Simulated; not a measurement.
Sc2Ga3N3: a first pass over candidate cells

Computed with an electronic-structure code, DFT PBE, scalar-relativistic, plane waves, PAW. Each cell gets a short relaxation within its symmetry: 420 eV, a coarse mesh through Γ, smearing of 0.15 eV, at most 16 steps to 0.08 eV/Å and 0.8 GPa. No spin polarisation. Energies are free energies per atom, good to about 0.1 eV/atom between metallic cells, end volumes are rough, and groups of ends are read at 0.1 Å.

The candidates are structure types from databases with the species swapped, cells proposed by chemical analogy and random cells on Wyckoff sites, with guessed sizes.

```
 #                     made from                           sites  V start (Å³/atom)
 1         random sites (P6/mmm)      Sc 2e; Ga 2c, 1a; N 2d, 1b               16.0
 2        Nb2Al3Ga3 cell (P-4m2)  Sc 2g; Ga 2g, 1b; N 1d, 1a, 1c               14.3
 3        Ti3In3Rh2 cell (P-62m)              Sc 2c; Ga 3g; N 3f               14.9
 4         Rb3Sb2Au3 cell (R-3m)          Sc 6c; Ga 3b, 6c; N 9e               16.1
 5         random sites (I4/mmm)      Sc 4e; Ga 2a, 4c; N 4d, 2b               14.9
 6  proposed by analogy (P4/mmm)      Sc 2h; Ga 1a, 2g; N 2g, 1c               14.8
 7         Ce2Pd3Rh3 cell (Pmmm)  Sc 2q; Ga 2t, 1g; N 1e, 1d, 1b               14.8
 8         random sites (I4/mmm)      Sc 4e; Ga 4c, 2b; N 2a, 4d               17.4
 9           random sites (P4mm)  Sc 1b, 1a; Ga 2c, 1b; N 2c, 1a               18.8
10   proposed by analogy (P-3m1)      Sc 2d; Ga 2d, 1b; N 2d, 1a               14.7
11          random sites (P-62m)          Sc 1a, 1b; Ga 3g; N 3f               16.8
12  proposed by analogy (I4/mmm)      Sc 4e; Ga 2a, 4e; N 4e, 2b               14.8
13         random sites (P6/mmm)              Sc 2d; Ga 3f; N 3g               15.9
14    proposed by analogy (R-3m)      Sc 6c; Ga 6c, 3b; N 6c, 3a               14.7
15           random sites (P6mm)      Sc 1a, 1a; Ga 3c; N 2b, 1a               16.3
16         Zr2Zn3Ga3 cell (Pmmm)  Sc 2q; Ga 2t, 1d; N 1b, 1g, 1e               15.2
17           random sites (P4mm)      Sc 2c; Ga 1b, 2c; N 2c, 1b               18.9
18         La2Sn3Pb3 cell (Pmmm)  Sc 2q; Ga 1g, 1b, 1d; N 2t, 1e               15.0
19         random sites (P4/mmm)  Sc 1b, 1a; Ga 2f, 1c; N 2e, 1d               15.9
20           random sites (R-3m)              Sc 6c; Ga 9d; N 9e               17.3
21         Rb3Sb2Au3 cell (R-3m)          Sc 6c; Ga 9e; N 3b, 6c               16.7
22         random sites (P6/mmm)          Sc 2c; Ga 3g; N 2d, 1b               18.3
```

Problem. Which candidates end lowest after the short relaxation, and how do the others rank?

Solution. The lowest end has space group P-3m1 (No. 164) and 14.3 Å³/atom; only candidate 10 reaches it. The lowest start before relaxing, candidate 12, ends close behind. 3 other ends lie within 0.1 eV/atom of it, so the top isn't resolved yet.

```csv
#,E start (eV/atom),E end (eV/atom),end group,V end (Å³/atom),finished,same end as
10,0.20,0.00,P-3m1,14.3,yes,-
14,0.19,0.00,R-3m,14.3,yes,-
6,0.09,0.03,P4/mmm,14.5,yes,-
12,0.07,0.05,I4/mmm,13.8,yes,-
9,2.19,0.26,P4mm,13.7,stopped early,-
5,1.22,0.44,I4/mmm,13.5,yes,-
8,1.11,0.44,I4/mmm,13.5,yes,5
7,1.29,0.45,Pmmm,14.2,stopped early,-
16,1.41,0.45,Pmmm,14.0,stopped early,7
13,2.31,0.51,P6/mmm,22.9,yes,-
2,1.54,0.59,P-4m2,16.0,yes,-
3,2.36,0.60,P-62m,13.1,yes,-
17,5.08,0.64,P4mm,16.7,yes,-
18,1.40,0.72,Pmmm,12.9,stopped early,-
20,1.64,0.81,R-3m,18.5,yes,-
15,3.97,0.99,P6mm,21.8,stopped early,-
4,1.10,1.00,R-3m,19.3,yes,-
21,3.56,1.45,R-3m,15.0,yes,-
22,2.33,1.52,P6/mmm,20.4,yes,-
11,2.65,1.75,P-62m,17.0,yes,-
1,2.59,1.95,P6/mmm,19.0,yes,-
19,2.69,2.01,P4/mmm,15.2,stopped early,-
```

Energies count from the lowest end; groups are read at 0.1 Å. Cells stopped early, at the step cap or the time limit, are upper bounds. Ends are matched loosely, so a merged end can be a slightly distorted copy, and ends listed apart can be strained forms of one structure.

The runs shown took about 8.0 CPU minutes on AMD EPYC 9R45 96-Core Processor (Zen 5), a shared host. Some types were kept out of the candidates beforehand, so the set may lack a known form.
